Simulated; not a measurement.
## How far is this Al4CoNi3 from the hull?

The calculation used DFT PBE, scalar-relativistic, plane waves, PAW. All cells share a 420 eV cutoff and Γ-centred k meshes spaced at most about 0.3 Å⁻¹ (about 0.25 or finer for metals, 2π included). Spin is collinear in cells that carry moments; the others ran without spin or lost their moments.

The zero of energy is the elements' standard structures at the same level; no fitted shifts are applied.

All energies are static (0 K, no zero-point motion). For metals, differences of a few meV/atom aren't resolved. Another magnetic order may lie lower.

The competitors are the elements and 19 reference phases of this chemical system (from databases or known types, among them Al2CoNi, Al2Ni3, Al3Co, Al3Ni, Al3Ni2, Al3Ni5, Al4Ni3, Al5Co2), relaxed at the same level; some compounds that the Crystallography Open Database lists (Al13Co4) aren't among them, so the margin is a lower bound.

The candidate was reached from: Ni/Co ordered on a cell of AlNi.

```
CELL_PARAMETERS angstrom
4.08313 0.00000 0.00000
0.00000 4.08313 0.00000
0.00000 0.00000 5.76708
ATOMIC_POSITIONS crystal
Al 0.00000 0.50000 0.74866
Al 0.00000 0.50000 0.25134
Al 0.50000 0.00000 0.74866
Al 0.50000 0.00000 0.25134
Ni 0.00000 0.00000 0.00000
Ni 0.00000 0.00000 0.50000
Ni 0.50000 0.50000 0.00000
Co 0.50000 0.50000 0.50000
```

Task: Where does it stand against these competitors?

Result: Not stable. Its formation energy is -0.622 eV/atom. The lowest competing mixture at this composition is this:

```csv
phase,space group,source,share of atoms,ΔE_f (eV/atom)
AlCo,Pm-3m (No. 221),Materials Project,0.2500,-0.592
AlNi,P4/mmm (No. 123),Materials Project,0.7500,-0.653
```

The mixture lies at -0.638 eV/atom, and the candidate lies at least 16 meV/atom above it. The candidate matches no cell in the subsets of the Crystallography Open Database and the Materials Project at hand. Checks: no imaginary mode on a 2×2×1 q mesh. It carries parallel moments up to 0.6 μB.
